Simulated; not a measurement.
Geometry optimisation: input, command and trajectory.

```yaml
crystal:
  lattice:
    - [4.4879145076, 0.0, 0.0]
    - [0.0, 4.4879145076, 0.0]
    - [0.0, 0.0, 8.9844807373]
  atoms:
    - { symbol: Sr, position: [0.5, 0.0, 0.1531] }
    - { symbol: Sr, position: [0.0, 0.5, 0.8469] }
    - { symbol: Ga, position: [0.0, 0.0, 0.5] }
    - { symbol: Ga, position: [0.5, 0.5, 0.5] }
    - { symbol: Sn, position: [0.5, 0.0, 0.626] }
    - { symbol: Sn, position: [0.0, 0.5, 0.374] }
    - { symbol: H, position: [0.0, 0.0, 0.0] }
    - { symbol: H, position: [0.5, 0.5, 0.0] }
basis:
  ecutwfc: 420
kpoints:
  mp_grid: { grid: [4, 4, 2] }
hamiltonian:
  xc: pbe
scf:
  occupations: { method: gaussian, width: 0.1 }
  lower_state_search: "off"
output:
  forces: true
  stress: true
  eigenvalues: true
relax:
  adjacent_minimum: "off"
  f_tol: 0.04
  max_steps: 70
  cell: { stress_tol: 0.4 }
```

```bash
dft run input.yaml --threads 1 --pin off --max-ram 2560MiB --backend cpu --events-out ev --progress --plain --runs-dir out
```

Level of theory: DFT PBE, scalar-relativistic, plane waves, PAW.

Of 7 frames 6 are shown, positions in Å and forces in eV/Å; the SCF threshold varies from step to step. Steps run on the plane waves of an earlier cell, with a Pulay correction in the pressure. The basis is chosen afresh for the last frame, the zero of the energies, and at times for earlier ones too; energy and pressure can step there, also at an unchanged geometry. Where two frames share a geometry here, they differ by under 2 meV/atom and 0.3 GPa.

```xyz
8
Lattice="4.4879 0.0000 0.0000 0.0000 4.4879 0.0000 0.0000 0.0000 8.9845" Properties=species:S:1:pos:R:3:forces:R:3 pbc="T T T" step=1 free_energy_over_end_meV_per_atom=284.81 pressure_GPa=8.22
Sr    2.2440    0.0000    1.3755    0.0000    0.0000   -0.1052
Sr    0.0000    2.2440    7.6090    0.0000    0.0000    0.1052
Ga    0.0000    0.0000    4.4922    0.0000    0.0000    0.0000
Ga    2.2440    2.2440    4.4922    0.0000    0.0000    0.0000
Sn    2.2440    0.0000    5.6243    0.0000    0.0000    3.7311
Sn    0.0000    2.2440    3.3602    0.0000    0.0000   -3.7311
H     0.0000    0.0000    0.0000    0.0000    0.0000    0.0000
H     2.2440    2.2440    0.0000    0.0000    0.0000    0.0000
8
Lattice="4.5612 0.0000 0.0000 0.0000 4.5612 0.0000 0.0000 0.0000 9.0070" Properties=species:S:1:pos:R:3:forces:R:3 pbc="T T T" step=2 free_energy_over_end_meV_per_atom=121.44 pressure_GPa=2.68
Sr    2.2806    0.0000    1.3670    0.0000    0.0000   -0.2319
Sr    0.0000    2.2806    7.6399    0.0000    0.0000    0.2319
Ga    0.0000    0.0000    4.5035    0.0000    0.0000    0.0000
Ga    2.2806    2.2806    4.5035    0.0000    0.0000    0.0000
Sn    2.2806    0.0000    5.8337    0.0000    0.0000    1.8338
Sn    0.0000    2.2806    3.1732    0.0000    0.0000   -1.8338
H     0.0000    0.0000    0.0000    0.0000    0.0000    0.0000
H     2.2806    2.2806    0.0000    0.0000    0.0000    0.0000
8
Lattice="4.5502 0.0000 0.0000 0.0000 4.5502 0.0000 0.0000 0.0000 8.9735" Properties=species:S:1:pos:R:3:forces:R:3 pbc="T T T" step=3 free_energy_over_end_meV_per_atom=40.45 pressure_GPa=0.39
Sr    2.2751    0.0000    1.2901    0.0000    0.0000   -0.2870
Sr    0.0000    2.2751    7.6833    0.0000    0.0000    0.2870
Ga    0.0000    0.0000    4.4867    0.0000    0.0000    0.0000
Ga    2.2751    2.2751    4.4867    0.0000    0.0000    0.0000
Sn    2.2751    0.0000    6.0065    0.0000    0.0000    1.1229
Sn    0.0000    2.2751    2.9670    0.0000    0.0000   -1.1229
H     0.0000    0.0000    0.0000    0.0000    0.0000    0.0000
H     2.2751    2.2751    0.0000    0.0000    0.0000    0.0000
8
Lattice="4.4835 0.0000 0.0000 0.0000 4.4835 0.0000 0.0000 0.0000 9.0192" Properties=species:S:1:pos:R:3:forces:R:3 pbc="T T T" step=4 free_energy_over_end_meV_per_atom=1.23 pressure_GPa=-0.39
Sr    2.2418    0.0000    1.2093    0.0000    0.0000   -0.1231
Sr    0.0000    2.2418    7.8099    0.0000    0.0000    0.1231
Ga    0.0000    0.0000    4.5096    0.0000    0.0000    0.0000
Ga    2.2418    2.2418    4.5096    0.0000    0.0000    0.0000
Sn    2.2418    0.0000    6.2300    0.0000    0.0000    0.0936
Sn    0.0000    2.2418    2.7892    0.0000    0.0000   -0.0936
H     0.0000    0.0000    0.0000    0.0000    0.0000    0.0000
H     2.2418    2.2418    0.0000    0.0000    0.0000    0.0000
8
Lattice="4.4688 0.0000 0.0000 0.0000 4.4688 0.0000 0.0000 0.0000 8.9779" Properties=species:S:1:pos:R:3:forces:R:3 pbc="T T T" step=5 free_energy_over_end_meV_per_atom=0.41 pressure_GPa=-0.09
Sr    2.2344    0.0000    1.1460    0.0000    0.0000    0.0879
Sr    0.0000    2.2344    7.8318    0.0000    0.0000   -0.0879
Ga    0.0000    0.0000    4.4889    0.0000    0.0000    0.0000
Ga    2.2344    2.2344    4.4889    0.0000    0.0000    0.0000
Sn    2.2344    0.0000    6.2323    0.0000    0.0000   -0.0740
Sn    0.0000    2.2344    2.7456    0.0000    0.0000    0.0740
H     0.0000    0.0000    0.0000    0.0000    0.0000    0.0000
H     2.2344    2.2344    0.0000    0.0000    0.0000    0.0000
8
Lattice="4.4692 0.0000 0.0000 0.0000 4.4692 0.0000 0.0000 0.0000 8.9333" Properties=species:S:1:pos:R:3:forces:R:3 pbc="T T T" step=7 free_energy_over_end_meV_per_atom=0.00 pressure_GPa=0.06
Sr    2.2346    0.0000    1.1658    0.0000    0.0000   -0.0034
Sr    0.0000    2.2346    7.7675    0.0000    0.0000    0.0034
Ga    0.0000    0.0000    4.4666    0.0000    0.0000    0.0000
Ga    2.2346    2.2346    4.4666    0.0000    0.0000    0.0000
Sn    2.2346    0.0000    6.1969    0.0000    0.0000    0.0083
Sn    0.0000    2.2346    2.7363    0.0000    0.0000   -0.0083
H     0.0000    0.0000    0.0000    0.0000    0.0000    0.0000
H     2.2346    2.2346    0.0000    0.0000    0.0000    0.0000
```

The start puts this composition into another compound's structure type, which needn't suit it. At the end the space group is P4/nmm (tolerance 0.05 Å).

The run took 67 s on 1 thread of Arm Neoverse V1, on a shared host, peak memory 0.46 GiB.

The k mesh is coarse.